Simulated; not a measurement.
## How far is this MgCd5Te6 from the hull?

These are results of DFT PBE, scalar-relativistic, plane waves, PAW, not measurements. All cells share a 420 eV cutoff and Γ-centred k meshes spaced at most about 0.3 Å⁻¹ (2π included). No spin polarisation.

Formation energies are uncorrected and refer to the elements' standard structures at the same level.

All energies are static (0 K, no zero-point motion). Spin–orbit coupling, which can matter for Te, is left out. The reference form of Te is held partly by dispersion forces, which this level lacks.

The competitors are the elements and 14 reference phases of this chemical system (from databases or known types, among them CdTe, Mg15Cd, Mg2Cd, Mg3Cd, Mg5Cd, Mg5Te, Mg7Cd, MgCd), relaxed at the same level; other known phases may be missing.

The candidate was reached from: Mg and Cd ordered on zinc blende sites.

```cif
data_structure
_symmetry_space_group_name_H-M 'P-4m2'
_symmetry_Int_Tables_number 115
_cell_length_a 4.6737
_cell_length_b 4.6737
_cell_length_c 19.7422
_cell_angle_alpha 90.000
_cell_angle_beta 90.000
_cell_angle_gamma 90.000
_cell_volume 431.23
loop_
_atom_site_label
_atom_site_type_symbol
_atom_site_symmetry_multiplicity
_atom_site_Wyckoff_symbol
_atom_site_fract_x
_atom_site_fract_y
_atom_site_fract_z
_atom_site_occupancy
Mg1 Mg 1 b 0.50000 0.50000 0.00000 1
Cd1 Cd 2 e 0.00000 0.00000 0.83556 1
Cd2 Cd 2 f 0.50000 0.50000 0.33220 1
Cd3 Cd 1 d 0.00000 0.00000 0.50000 1
Te1 Te 2 g 0.50000 0.00000 0.08019 1
Te2 Te 2 g 0.00000 0.50000 0.24833 1
Te3 Te 2 g 0.50000 0.00000 0.41610 1
```

The lowest competing mixture at this composition:

| phase | space group | source | share of atoms | ΔE_f (eV/atom) |
| --- | --- | --- | --- | --- |
| CdTe | F-43m (No. 216) | COD | 0.8333 | -0.464 |
| MgTe | P6_3mc (No. 186) | Materials Project | 0.1667 | -0.883 |

Question: What are the hull's energy here, the candidate's formation energy and its margin?

Answer: The hull lies at -0.534 eV/atom, the weighted sum of the last column. The candidate has -0.532 eV/atom, which is level with it within the noise. The candidate matches no cell in the subsets of the Crystallography Open Database and the Materials Project at hand.
